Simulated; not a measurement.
P2O5: the change of pressure and energy above lowest point with volume per atom

Results calculated with a development build, not measured. Equation of state of a cubic crystal from periodic Kohn-Sham density functional theory without spin; pressure corrected for the finite basis.

Cell of the first row (space group Pn-3m, No. 224):
```
CELL_PARAMETERS angstrom
4.96930 0.00000 0.00000
0.00000 4.96930 0.00000
0.00000 0.00000 4.96930
ATOMIC_POSITIONS crystal
P 0.00000 0.00000 0.00000
P 0.50000 0.50000 0.00000
P 0.50000 0.00000 0.50000
P 0.00000 0.50000 0.50000
O 0.50000 0.00000 0.00000
O 0.00000 0.50000 0.00000
O 0.00000 0.00000 0.50000
O 0.50000 0.50000 0.50000
O 0.75000 0.75000 0.25000
O 0.75000 0.25000 0.75000
O 0.25000 0.75000 0.75000
O 0.75000 0.25000 0.25000
O 0.25000 0.75000 0.25000
O 0.25000 0.25000 0.75000
```

Settings of every row: formula P2O5; structure type cubic X2O5; functional PBE; spin treatment none; k mesh 22x22x22; occupation method fermi-dirac; occupation width 0.061225619 eV; wave cutoff 420 eV; datasets soft-1 PAW; density cutoff ratio 4.

Limits: a cubic model structure, not a phase known at ambient conditions.

```csv
row,volume per atom (Å³),pressure (GPa),energy above lowest point (meV/atom)
1,8.765,9.918,16.36
2,8.951,6.258,6.98
3,9.138,?,?
4,9.325,-0.053,0
5,9.511,-2.768,1.67
6,9.697,-5.226,6.34
7,9.884,-7.455,13.74
```

Question: what pressure and energy above lowest point should row 3 give?

Worked fit of pressure. Take u = (V_r/V)^(2/3) − 1 with V_r = 9.418 Å³ an atom, which is twice the finite (Eulerian) strain; such expansions in the strain, on which the Birch-Murnaghan equation of state is built, carry the rest volume and the bulk modulus. The shown rows have u = 0.04907, 0.03449, 0.00664, -0.00653, -0.01927, -0.03168. Least squares give pressure = −1.4493 + 205.967 × u + 520 × u² GPa; a straight line predicts inner rows, each left out in turn, worse (root mean square 0.33 against 0.013 GPa). The rows lie off it by 0.008, -0.015, 0.006, 0.004, -0.001, -0.003 (root mean square 0.0076 GPa). The pressure vanishes at u = 0.0069, or V = 9.321 Å³ an atom, and there the bulk modulus at fixed shape and fractions is B = −V dP/dV = (2/3)(1 + u) dP/du = 143 GPa. The withheld row has u = 0.02032, so the fit gives −1.4493 + 205.967 × (0.02032) + 520 × (0.02032)² = 2.951 GPa.

The calculation gave 2.945 GPa. The fit lies 0.006 GPa (0.035 % of the column's range) above it; its largest miss of a shown row is 0.015 GPa.

Worked fit of energy above lowest point. Take u = (V_r/V)^(2/3) − 1 with V_r = 9.418 Å³ an atom, which is twice the finite (Eulerian) strain; such expansions in the strain, on which the Birch-Murnaghan equation of state is built, carry the rest volume and the bulk modulus. The shown rows have u = 0.04907, 0.03449, 0.00664, -0.00653, -0.01927, -0.03168. Least squares give energy above lowest point = 0.442 − 128 × u + 9216.7 × u² meV/atom; a straight line predicts inner rows, each left out in turn, worse (root mean square 5.8 against 0.011 meV/atom). The rows lie off it by 0.01, -0.01, 0.00, 0.00, 0.01, -0.01. Its lowest point lies at u = 0.0069, or V = 9.321 Å³ an atom, and the curvature there gives the bulk modulus at fixed shape and fractions, B = (4/9)(1 + u)² E″(u)/V = 143 GPa. The withheld row has u = 0.02032, so the fit gives 0.442 − 128 × (0.02032) + 9216.7 × (0.02032)² = 1.65 meV/atom.

The calculation gave 1.66 meV/atom. The fit lies 0.01 meV/atom (0.061 % of the column's range) below it, one unit of the last digit.
